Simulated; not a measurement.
# CsSbF₆: single run

The input file (plane waves):

```yaml
crystal:
  lattice:
    - [3.949904, 2.280474, 2.7475]
    - [-3.949904, 2.280474, 2.7475]
    - [0.0, -4.560959, 2.7475]
  atoms:
    - { symbol: Cs, position: [0.5, 0.5, 0.5] }
    - { symbol: F, position: [0.716, 0.789, 0.103] }
    - { symbol: F, position: [0.103, 0.716, 0.789] }
    - { symbol: F, position: [0.789, 0.103, 0.716] }
    - { symbol: F, position: [0.284, 0.211, 0.897] }
    - { symbol: F, position: [0.897, 0.284, 0.211] }
    - { symbol: F, position: [0.211, 0.897, 0.284] }
    - { symbol: Sb, position: [0.0, 0.0, 0.0] }
  symmetry: { tolerance: 0.0003 }
kpoints:
  mp_grid: { grid: [4, 4, 4], shift: [0, 0, 0] }
magnetization:
  spin_polarized: false
scf:
  occupations: { method: fermi_dirac }
  max_iter: 80
hamiltonian:
  pseudopotentials: { kind: paw }
  xc: r2scan
basis:
  ecutwfc: 500
output:
  forces: true
  stress: true
  eigenvalues: true
total_charge: 10
```

Launch command:

```bash
dft run input.yaml --threads 1 --pin off --max-ram 2560MiB --backend cpu --events-out ev --progress --plain --runs-dir out
```

Origin of the cell: a known structure type with other elements, at an estimated volume, so it need not be a known compound.

The smearing width isn't typed, so it takes its default of 0.1 eV.

Output (shortened):

```
Warning: crystal.lattice misses the space group found at crystal.symmetry.tolerance 3.0e-4 in a digit that the deck types, which is why this is a warning: making the lattice exact moves one o […]
Pseudopotentials: kind: paw
Pseudopotential: Cs, paw, valence charge 9, recommended cutoff 500 eV (meta_gga), Cs.paw
Pseudopotential: F, paw, valence charge 7, recommended cutoff 500 eV (meta_gga), F.paw
Pseudopotential: Sb, paw, valence charge 15, recommended cutoff 500 eV (meta_gga), Sb.paw
Functional definition: r2SCAN
  exchange = r2scan_x(k0 = k0, k1 = k1, a1 = a1)
  correlation = r2scan_c
Crystal: 8 atoms, lattice volume = 148.491 Å³
Basis set: ecut = 500 eV, 3761 PW (Γ), exchange–correlation on 160×160×160 points (64 copies of the dense FFT grid, shifted against one another)
Bands: 36, of which v1, the nominal top of the filled ones, is band 28 counted from 1 (27 counted from 0)
[… 12 lines left out …]
Initial density: superposition of atomic densities (neutral atoms scaled as one to the charged cell's electrons: chi_scale 0, normalization atom), corrected by the library's trained network
Functional: x = r2scan, c = r2scan; τ floored in thin density (d = 2e-4 eV/Å³)
SCF iter   1: F=—  HF=-17108.771905 eV  Δρ=3.86e-1  dr2=3.28e2  dr2_τ=3.53e0
SCF iter   2: F=—  HF=-17043.365167 eV  Δρ=2.14e-1  dr2=1.03e2  dr2_τ=7.38e1  defer=28
SCF iter   3: F=—  HF=-17122.194452 eV  Δρ=8.75e-1  dr2=2.55e3  dr2_τ=1.30e2  defer=7  recentre
SCF iter   4: F=—  HF=-17035.090758 eV  Δρ=1.67e-1  dr2=7.60e1  dr2_τ=4.19e0  defer=8
[… 16 lines left out …]
SCF iter  21: F=—  HF=-17019.014907 eV  Δρ=1.08e-4  dr2=3.61e-5  dr2_τ=3.34e-7  defer=98
SCF iter  22: F=—  HF=-17019.014904 eV  Δρ=2.50e-5  dr2=1.94e-6  dr2_τ=2.91e-8  defer=98
SCF iter  23: F=—  HF=-17019.014904 eV  Δρ=6.25e-6  dr2=1.06e-7  dr2_τ=3.17e-9  defer=98
SCF iter  24: F=-17019.014903 eV  HF=-17019.014904 eV  Δρ=4.20e-6  dr2=4.88e-8  dr2_τ=9.06e-10
SCF 1 converged in 24 iterations: F = -17019.014903 eV  dr2 = 4.88e-8
SCF converged after 24 iterations
Free energy (F): -17019.014903 eV
Harris-Foulkes:  -17019.014904 eV  (|F-HF|=4.38e-8)
Internal energy: -17018.061950 eV  (E = F + TS)
E sigma→0 (E₀):  -17018.538427 eV
Entropy (-TS):   -0.952954 eV (-119.119 meV/atom)
[… 23 lines left out …]
  atom   4  F     -2.137701     1.924370    -1.779036
  atom   5  F      0.597702     2.813486     1.779039
  atom   6  F     -2.735403    -0.889120     1.779036
  atom   7  F      2.137701    -1.924370     1.779036
  atom   8  Sb     0.000000     0.000000     0.000000
  max |Σ_I F_I| component: 4.44e-16 eV/Å
--- Stress (GPa, compression-positive) ---
        2.807740      -0.000004      -0.000000
        0.000004       2.807740      -0.000001
        0.000000      -0.000001       5.039009
  P = ⅓ Tr σ = 3.5515 GPa (35.515 kbar)
```

Task: What went wrong?

Result: It holds a charge that the system can't hold: `total_charge` typed as 10. The run converged. Its numbers aren't properties of the system.

It ran for 94 s on 1 thread of Arm Neoverse N1 (shared host), peak memory 0.7 GiB, from the program's own first density.
